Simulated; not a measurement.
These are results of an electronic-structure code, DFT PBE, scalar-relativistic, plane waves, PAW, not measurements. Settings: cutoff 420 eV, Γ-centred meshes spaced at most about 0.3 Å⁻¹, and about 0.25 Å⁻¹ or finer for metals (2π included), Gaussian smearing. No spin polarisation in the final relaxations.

Each of these unrelaxed guesses is relaxed in cell and atoms within its symmetry. A guess keeps its type if space group and coordination stay and the shape of the cell changes little (axis ratios within about 15 %, angles within 6°); the volume may change.

1. ScGa3P2

```cif
data_structure
_symmetry_space_group_name_H-M 'P4/mmm'
_symmetry_Int_Tables_number 123
_cell_length_a 3.8613
_cell_length_b 3.8613
_cell_length_c 7.5284
_cell_angle_alpha 90.000
_cell_angle_beta 90.000
_cell_angle_gamma 90.000
_cell_volume 112.25
loop_
_atom_site_label
_atom_site_type_symbol
_atom_site_symmetry_multiplicity
_atom_site_Wyckoff_symbol
_atom_site_fract_x
_atom_site_fract_y
_atom_site_fract_z
_atom_site_occupancy
Sc1 Sc 1 c 0.50000 0.50000 0.00000 1
Ga1 Ga 1 d 0.50000 0.50000 0.50000 1
Ga2 Ga 2 g 0.00000 0.00000 0.25906 1
P1 P 2 f 0.00000 0.50000 0.00000 1
```

2. Hf2AlN3

```cif
data_structure
_symmetry_space_group_name_H-M 'P-3m1'
_symmetry_Int_Tables_number 164
_cell_length_a 3.4320
_cell_length_b 3.4320
_cell_length_c 8.4066
_cell_angle_alpha 90.000
_cell_angle_beta 90.000
_cell_angle_gamma 120.000
_cell_volume 85.75
loop_
_atom_site_label
_atom_site_type_symbol
_atom_site_symmetry_multiplicity
_atom_site_Wyckoff_symbol
_atom_site_fract_x
_atom_site_fract_y
_atom_site_fract_z
_atom_site_occupancy
Hf1 Hf 2 d 0.33333 0.66667 0.66667 1
Al1 Al 1 a 0.00000 0.00000 0.00000 1
N1 N 2 d 0.66667 0.33333 0.83333 1
N2 N 1 b 0.00000 0.00000 0.50000 1
```

3. Ta2SiO3

```cif
data_structure
_symmetry_space_group_name_H-M 'R-3m:H'
_symmetry_Int_Tables_number 166
_cell_length_a 4.8196
_cell_length_b 4.8196
_cell_length_c 11.3231
_cell_angle_alpha 90.000
_cell_angle_beta 90.000
_cell_angle_gamma 120.000
_cell_volume 227.78
loop_
_atom_site_label
_atom_site_type_symbol
_atom_site_symmetry_multiplicity
_atom_site_Wyckoff_symbol
_atom_site_fract_x
_atom_site_fract_y
_atom_site_fract_z
_atom_site_occupancy
Ta1 Ta 6 c 0.33333 0.66667 0.29321 1
Si1 Si 3 a 0.00000 0.00000 0.00000 1
O1 O 9 d 0.83333 0.16667 0.16667 1
```

4. LaAl2N3

```cif
data_structure
_symmetry_space_group_name_H-M 'P6/mmm'
_symmetry_Int_Tables_number 191
_cell_length_a 5.8527
_cell_length_b 5.8527
_cell_length_c 3.0619
_cell_angle_alpha 90.000
_cell_angle_beta 90.000
_cell_angle_gamma 120.000
_cell_volume 90.83
loop_
_atom_site_label
_atom_site_type_symbol
_atom_site_symmetry_multiplicity
_atom_site_Wyckoff_symbol
_atom_site_fract_x
_atom_site_fract_y
_atom_site_fract_z
_atom_site_occupancy
La1 La 1 b 0.00000 0.00000 0.50000 1
Al1 Al 2 d 0.66667 0.33333 0.50000 1
N1 N 3 f 0.50000 0.50000 0.00000 1
```

5. SnPdS4

```cif
data_structure
_symmetry_space_group_name_H-M 'P-6m2'
_symmetry_Int_Tables_number 187
_cell_length_a 5.1317
_cell_length_b 5.1317
_cell_length_c 6.2978
_cell_angle_alpha 90.000
_cell_angle_beta 90.000
_cell_angle_gamma 120.000
_cell_volume 143.63
loop_
_atom_site_label
_atom_site_type_symbol
_atom_site_symmetry_multiplicity
_atom_site_Wyckoff_symbol
_atom_site_fract_x
_atom_site_fract_y
_atom_site_fract_z
_atom_site_occupancy
Sn1 Sn 1 a 0.00000 0.00000 0.00000 1
Pd1 Pd 1 b 0.00000 0.00000 0.50000 1
S1 S 3 j 0.20816 0.79184 0.00000 1
S2 S 1 d 0.33333 0.66667 0.50000 1
```

Task: Which keep their type?

Result: Guesses 2 and 4 keep their type.

```csv
guess,kept,start group,end group,V start (Å³/atom),V end,"b/a and c/a, end over start",nearest neighbours start,nearest neighbours end
1,no,P4/mmm,P4/mmm,18.7,23.2,"1.00, 0.55","Ga 4/10, P 2, Sc 4","Ga 2/6, P 6, Sc 6"
2,yes,P-3m1,P-3m1,14.3,10.8,"1.00, 1.02","Al 6, Hf 6, N 6","Al 6, Hf 6, N 6"
3,no,R-3m,R-3m,12.7,16.4,"1.00, 1.26","O 6, Si 6, Ta 16","O 2, Si 12, Ta 3"
4,yes,P6/mmm,P6/mmm,15.1,11.5,"1.00, 0.99","Al 6, La 20, N 4","Al 6, La 20, N 4"
5,no,P-6m2,P-6m2,23.9,35.0,"1.00, 0.57","Pd 5, S 3/9, Sn 3","Pd 2, S 3/6, Sn 5"
```

Neighbours count within 15 % of an atom's shortest distance; end groups are read at 0.02 Å (0.05 Å in metals).

These runs have no spin–orbit coupling, which can matter for Hf and Ta. Cells relaxed within their symmetry can be saddle points.

In counts of neighbours, a slash parts the counts of unlike sites.

Timing: 5 of the runs behind this (PBE cell relaxation; inputs of 6 atoms) needed 51 s to 2 min of wall time each (median 64 s), on one thread of various AMD EPYC and Intel Xeon processors. Launch command: `dft run input.yaml --threads 1 --pin off --max-ram 2560MiB --backend cpu --events-out ev --progress --plain --runs-dir out`. The hosts were shared with other jobs. The program was a development build.
